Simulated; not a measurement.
Molecular dynamics on a 1×1×1 supercell (4 atoms) of LiGaO2 (ordering on rocksalt), relaxed with r2SCAN. Forces come from PBEsol: Langevin thermostat and barostat (NPT), 1300 K, steps of 1 fs. Computed, non-magnetic; the trajectory is short and the cell small, so nothing here is a converged average. The structure comes from a prototype and may be hypothetical.

```yaml
crystal:
  lattice:
    - [1.4538406776, 0.8393753066, 4.8023766027]
    - [-1.4538406776, 0.8393753066, 4.8023766027]
    - [0.0, -1.6787506131, 4.8023766027]
  atoms:
    - { symbol: Li, position: [1.0, 0.0, 0.0] }
    - { symbol: Ga, position: [0.5, 0.5, 0.5] }
    - { symbol: O, position: [0.2414855592, 0.2414855592, 0.2414855592] }
    - { symbol: O, position: [0.7585144408, 0.7585144408, 0.7585144408] }
kpoints:
  mp_grid: { grid: [6, 6, 6] }
hamiltonian:
  xc: pbesol
scf:
  occupations: { method: fermi_dirac, width: 0.112 }
md:
  ensemble: npt_langevin
  temperature: 1300
  timestep: 1.0
  n_steps: 40
  initial_velocities: maxwell_boltzmann
  seed: 1784
```

Run as `dft run input.yaml --threads 4 --pin off --max-ram 3686MiB --backend cpu --events-out ev --progress --plain --runs-dir out`.

| step | t (fs) | T (K) | free energy F from step 0 (meV/atom) | kinetic energy (meV/atom) | pressure (GPa) | volume (Å³/atom) | largest force (eV/Å) |
| --- | --- | --- | --- | --- | --- | --- | --- |
| 0 | 0 | 975 | 0.0 | 126.0 | 2.94 | 8.79 | 0.16 |
| 1 | 1 | 931 | 0.9 | 120.4 | 3.35 | 8.79 | 0.32 |
| 2 | 2 | 877 | 2.9 | 113.4 | 3.88 | 8.79 | 0.49 |
| 3 | 3 | 974 | 6.0 | 125.9 | 4.75 | 8.78 | 0.67 |
| 4 | 4 | 930 | 10.0 | 120.2 | 5.40 | 8.78 | 0.85 |
| 5 | 5 | 916 | 15.0 | 118.3 | 6.09 | 8.79 | 1.03 |
| 6 | 6 | 914 | 20.8 | 118.2 | 6.75 | 8.80 | 1.22 |
| 7 | 7 | 892 | 27.0 | 115.3 | 7.19 | 8.81 | 1.39 |
| 8 | 8 | 804 | 33.2 | 104.0 | 7.40 | 8.84 | 1.55 |
| 9 | 9 | 956 | 39.9 | 123.6 | 7.99 | 8.86 | 1.70 |
| 10 | 10 | 955 | 47.3 | 123.4 | 8.30 | 8.88 | 1.86 |
| 11 | 11 | 894 | 54.5 | 115.5 | 8.38 | 8.92 | 1.99 |
| 12 | 12 | 812 | 61.2 | 105.0 | 8.36 | 8.94 | 2.10 |
| 13 | 13 | 863 | 67.5 | 111.6 | 8.49 | 8.97 | 2.19 |
| 14 | 14 | 972 | 74.4 | 125.6 | 8.77 | 9.00 | 2.26 |
| 15 | 15 | 918 | 81.4 | 118.6 | 8.76 | 9.03 | 2.34 |
| 16 | 16 | 867 | 87.2 | 112.1 | 8.59 | 9.06 | 2.36 |
| 17 | 17 | 816 | 92.1 | 105.4 | 8.30 | 9.09 | 2.34 |
| 18 | 18 | 731 | 96.1 | 94.5 | 7.82 | 9.12 | 2.28 |
| 19 | 19 | 815 | 99.4 | 105.3 | 7.37 | 9.15 | 2.14 |
| 20 | 20 | 779 | 103.7 | 100.7 | 6.65 | 9.19 | 1.96 |
| 21 | 21 | 748 | 109.8 | 96.7 | 5.99 | 9.22 | 1.75 |
| 22 | 22 | 550 | 117.3 | 71.1 | 5.10 | 9.26 | 1.64 |
| 23 | 23 | 496 | 125.2 | 64.1 | 4.39 | 9.30 | 1.91 |
| 24 | 24 | 498 | 133.6 | 64.4 | 3.74 | 9.33 | 2.17 |
| 25 | 25 | 465 | 143.1 | 60.1 | 3.05 | 9.38 | 2.42 |
| 26 | 26 | 365 | 152.3 | 47.2 | 2.20 | 9.43 | 2.64 |
| 27 | 27 | 240 | 159.6 | 31.1 | 1.22 | 9.48 | 2.78 |
| 28 | 28 | 188 | 164.5 | 24.3 | 0.26 | 9.54 | 2.84 |
| 29 | 29 | 161 | 166.7 | 20.8 | -0.69 | 9.60 | 2.84 |
| 30 | 30 | 207 | 166.0 | 26.7 | -1.61 | 9.66 | 2.77 |
| 31 | 31 | 280 | 162.1 | 36.2 | -2.55 | 9.72 | 2.63 |
| 32 | 32 | 313 | 155.9 | 40.5 | -3.51 | 9.77 | 2.44 |
| 33 | 33 | 384 | 149.3 | 49.6 | -4.43 | 9.83 | 2.22 |
| 34 | 34 | 511 | 143.2 | 66.1 | -5.31 | 9.89 | 1.99 |
| 35 | 35 | 522 | 137.4 | 67.5 | -6.31 | 9.94 | 1.77 |
| 36 | 36 | 543 | 132.1 | 70.1 | -7.21 | 10.00 | 1.55 |
| 37 | 37 | 569 | 127.4 | 73.6 | -8.00 | 10.05 | 1.33 |
| 38 | 38 | 694 | 123.4 | 89.7 | -8.57 | 10.09 | 1.13 |
| 39 | 39 | 679 | 120.6 | 87.8 | -9.34 | 10.13 | 1.09 |
| 40 | 40 | 680 | 119.3 | 87.9 | -10.03 | 10.18 | 1.08 |

The temperature starts at 975 K, is lowest at step 29 (161 K, 29 fs) and ends at 680 K. The thermostat hasn't had time to restore it. The atoms start on their lattice sites with kinetic energy alone, so much of it first passes into potential energy. The first value is 3/4 of the setting, since velocities are drawn without the motion of the centre of mass and T is counted over all atoms.

Positions (Å) and forces (eV/Å) at step 40:
```
cell (Å): 1.527 0.881 5.043; -1.527 0.881 5.043; 0.000 -1.763 5.043
Li   1.139   0.604   4.866     0.357   0.123   0.717
Ga   0.062   0.011   7.599    -0.346  -0.024  -1.028
O   -0.243   0.160   3.692     0.229  -0.257  -0.047
O    0.041   0.051  11.601    -0.240   0.157   0.358
```

The PBEsol dynamics run behind this (4 atoms in its input) needed 1.9 min of wall time on 4 threads (processor not recorded). The program was a development build.
